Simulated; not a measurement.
# Ta2CS2: the cost of one run

Method: DFT PBEsol, scalar-relativistic, plane waves, PAW.

3 further runs of the same task are left out: 1 that didn't finish, 2 set aside as unsound or not needed.

**1. The starting structure**

It takes space group R-3m (No. 166, trigonal). The conventional cell has a = 3.249 Å, b = 3.249 Å, c = 26.014 Å, α = 90.00°, β = 90.00°, γ = 120.00°. Around Ta (site symmetry 3m) lie 3 C at 2.22 Å and 3 S at 2.48 Å. C (site symmetry -3m) has 6 Ta at 2.22 Å as nearest neighbours. S (site symmetry 3m) is surrounded by 3 Ta at 2.48 Å.

Structure file:

```
CELL_PARAMETERS angstrom
-6.49775 0.00000 0.00000
-3.24887 5.62721 0.00000
-3.24887 1.87574 -8.67131
ATOMIC_POSITIONS crystal
Ta 0.12135 0.62135 0.13594
Ta 0.12135 0.12135 0.13594
Ta 0.62135 0.62135 0.13594
Ta 0.62135 0.12135 0.13594
Ta 0.87865 0.37865 0.86406
Ta 0.87865 0.87865 0.86406
Ta 0.37865 0.37865 0.86406
Ta 0.37865 0.87865 0.86406
C 0.50000 0.00000 0.00000
C 0.50000 0.50000 0.00000
C 0.00000 0.00000 0.00000
C 0.00000 0.50000 0.00000
S 0.27423 0.77423 0.67732
S 0.27423 0.27423 0.67732
S 0.77423 0.77423 0.67732
S 0.77423 0.27423 0.67732
S 0.72577 0.22577 0.32268
S 0.72577 0.72577 0.32268
S 0.22577 0.22577 0.32268
S 0.22577 0.72577 0.32268
```

It goes back to an entry of the Materials Project, which need not be the stable form.

It is built from the cell relaxed beforehand with the same method (15.85 Å³/atom).

**2. The perfect supercell on the trajectory's mesh**

Input file input.yaml:

```yaml
crystal:
  lattice:
    - [-6.4977471391, 0.0, 0.0]
    - [-3.2488735695, 5.6272140898, 0.0]
    - [-3.2488735695, 1.87573803, -8.6713148599]
  atoms:
    - { symbol: Ta, position: [0.1213547094, 0.6213547094, 0.1359358718] }
    - { symbol: Ta, position: [0.1213547094, 0.1213547094, 0.1359358718] }
    - { symbol: Ta, position: [0.6213547094, 0.6213547094, 0.1359358718] }
    - { symbol: Ta, position: [0.6213547094, 0.1213547094, 0.1359358718] }
    - { symbol: Ta, position: [0.8786452906, 0.3786452906, 0.8640641282] }
    - { symbol: Ta, position: [0.8786452906, 0.8786452906, 0.8640641282] }
    - { symbol: Ta, position: [0.3786452906, 0.3786452906, 0.8640641282] }
    - { symbol: Ta, position: [0.3786452906, 0.8786452906, 0.8640641282] }
    - { symbol: C, position: [0.5, 0.0, 1.0] }
    - { symbol: C, position: [0.5, 0.5, 0.0] }
    - { symbol: C, position: [0.0, 0.0, 1.0] }
    - { symbol: C, position: [0.0, 0.5, 0.0] }
    - { symbol: S, position: [0.2742261621, 0.7742261621, 0.6773215136] }
    - { symbol: S, position: [0.2742261621, 0.2742261621, 0.6773215136] }
    - { symbol: S, position: [0.7742261621, 0.7742261621, 0.6773215136] }
    - { symbol: S, position: [0.7742261621, 0.2742261621, 0.6773215136] }
    - { symbol: S, position: [0.7257738379, 0.2257738379, 0.3226784864] }
    - { symbol: S, position: [0.7257738379, 0.7257738379, 0.3226784864] }
    - { symbol: S, position: [0.2257738379, 0.2257738379, 0.3226784864] }
    - { symbol: S, position: [0.2257738379, 0.7257738379, 0.3226784864] }
  symmetry: { detect: false }
basis:
  ecutwfc: 420
kpoints:
  mp_grid: { grid: [3, 3, 4], shift: [0.0, 0.0, 0.5] }
hamiltonian:
  xc: pbesol
scf:
  occupations: { method: gaussian, width: 0.1 }
output:
  forces: true
  stress: true
  eigenvalues: true
```

Run with:

```sh
$ dft run input.yaml --threads 4 --pin off --max-ram 9216MiB --backend cpu --events-out ev --progress --plain --runs-dir out
```

Q: Estimate wall time and peak memory on 4 threads of Intel Xeon 6975P-C (Granite Rapids), shared host.

About 8.2 s, with a peak of 1.2 GiB.
